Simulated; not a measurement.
Structure search for Mg2Te3O

These are results of DFT PBE, scalar-relativistic, plane waves, PAW, not measurements. All cells share a 420 eV cutoff and Γ-centred k meshes spaced at most about 0.3 Å⁻¹ (about 0.25 or finer for metals, 2π included). No spin polarisation.

Energies over the elements count from the elements' standard structures at the same level (O₂ as a molecule), with no fitted energy shifts.

All energies are static (0 K, no zero-point motion). Only the structures computed here compete, so a lower one can exist. Weakly bound directions are ill-defined at this level, which has no dispersion term (P4mm, Cmmm, P-4m2), and this can change margins and order among such cells. These runs have no spin–orbit coupling, which can matter for Te. The reference form of Te is held partly by dispersion forces, which this level lacks.

Invented guesses were relaxed alike, and ends that match in structure were merged. ΔE counts from the first row. Coordination counts O or Te atoms around Mg (for each partner element, those within 1.25 times its shortest distance or 1.15 times the sum of covalent radii, where it is the nearest in units of that sum or under 1.3; a plus sign parts groups by distance over the sum of covalent radii; a slash parts the counts of unlike sites). The ends were matched against large subsets of the Crystallography Open Database and the Materials Project, so a missing match doesn't prove that a structure is unreported.

```tsv
#	reached from	type and space group	atoms	Å³/atom	coordination	ΔE (meV/atom)	gap on mesh (eV)	in databases
1	Dy2CuAg3 type (P4mm)	P4mm (No. 99)	6	24.6	Mg 4+1/8	0	0.00	no match
2	Ag3AuS2 type (R-3m)	R-3m (No. 166)	6	30.8	Mg 1+3	207	0.00	no match
3	random cell	Cmmm (No. 65)	6	32.0	Mg 5	247	0.00	no match
4	Hf2SiAs3 type (P-4m2)	P-4m2 (No. 115)	6	25.3	Mg 6	318	0.00	no match
5	ErCo3Ge2 type (P6mm), changed on relaxing	P6/mmm (No. 191)	6	28.5	Mg 6	882	0.00	no match
6	random cell	I4/mmm (No. 139)	6	31.6	Mg 2	1018	0.00	no match
```

The lowest: Space group P4mm (No. 99), tetragonal, a = 3.089 Å, c = 15.487 Å. Around Mg on its first site lie 4 O at 2.18 Å, 4 Mg at 3.09 Å and 1 Te at 3.48 Å; Mg on its second site has 4 Mg at 3.09 Å and 8 Te at 3.10–3.11 Å; around Te on its first site lie 4 Te at 3.09 Å and 4 Mg at 3.10 Å; Te on its second site is surrounded by 4 Te at 3.09 Å, 4 Mg at 3.11 Å and 1 Mg at 3.48 Å; O has 4 Mg at 2.18 Å; 1 more site not described. Its energy over the elements is −0.69 eV/atom. A negative formation energy is needed for stability but isn't enough: competing phases decide. An observed structure of this formula, if there is one, may be missing.

```xyz
6
Lattice="3.0890 0.0000 0.0000 0.0000 3.0890 0.0000 0.0000 0.0000 15.4875" Properties=species:S:1:pos:R:3 pbc="T T T"
Mg    0.0000    0.0000    1.6600
Mg    1.5445    1.5445    7.3618
Te    0.0000    0.0000    9.5558
Te    0.0000    0.0000    5.1444
Te    1.5445    1.5445   13.2991
O     1.5445    1.5445    1.6976
```

The second: Space group R-3m (No. 166), trigonal, a = 9.299 Å, c = 7.400 Å. Around Mg lie 1 O at 1.79 Å and 3 Te at 2.77 Å; Te is surrounded by 2 Mg at 2.77 Å; O has 2 Mg at 1.79 Å. Counting O or Te atoms around Mg, the first has Mg 4+1/8 and the second has Mg 1+3. Cells relaxed within their symmetry can be saddle points. Some types were kept out of the candidates beforehand, so the set may lack a known form.
